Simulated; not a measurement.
CdHg₂Te₃: stable or not

The cell was found from a structure generator's guess, not taken from experiment.

Computed with DFT PBE, scalar-relativistic, plane waves, PAW. Cutoff 420 eV, Γ-centred 8×8×4 mesh (6-atom cell), Gaussian smearing of 0.02 eV, no spin polarisation.

```
CELL_PARAMETERS angstrom
3.95567 -2.45637 0.00000
3.95567 2.45637 0.00000
-0.83179 0.00000 10.50048
ATOMIC_POSITIONS crystal
Cd 0.37994 0.62006 0.50000
Hg 0.68776 0.00147 0.83282
Hg 0.99853 0.31224 0.16718
Te 0.48668 0.03468 0.34240
Te 0.48177 0.51823 0.00000
Te 0.96532 0.51333 0.65760
```

The zero of energy is the elements' standard structures at the same level; no fitted shifts are applied. The references include crystalline Hg.

Question: These tests were run: energy against the elements; phonons on a 2×2×1 q mesh. What do they show?

Answer:

```
                       test                         result
energy against the elements                 −0.200 eV/atom
  phonons on a 2×2×1 q mesh  no imaginary mode on the mesh
```

It fails none of these tests. Other phases of the system weren't compared here, so this isn't yet thermodynamic stability.

Spin–orbit coupling, which can matter for Hg and Te, is left out. The reference form of Te is held partly by dispersion forces, which this level lacks. The run for the phonons used an 8×8×4 k mesh.

Wall time of the runs, where recorded: PBE single point (6 atoms), 1.7 s; PBE cell relaxation (6 atoms), 24 s; PBE phonon run, 20 min. They ran on 4 threads of Intel Xeon Gold 6455B (Sapphire Rapids). This isn't a like-for-like benchmark. The hosts were shared, so the times are rough. The program was a development build.
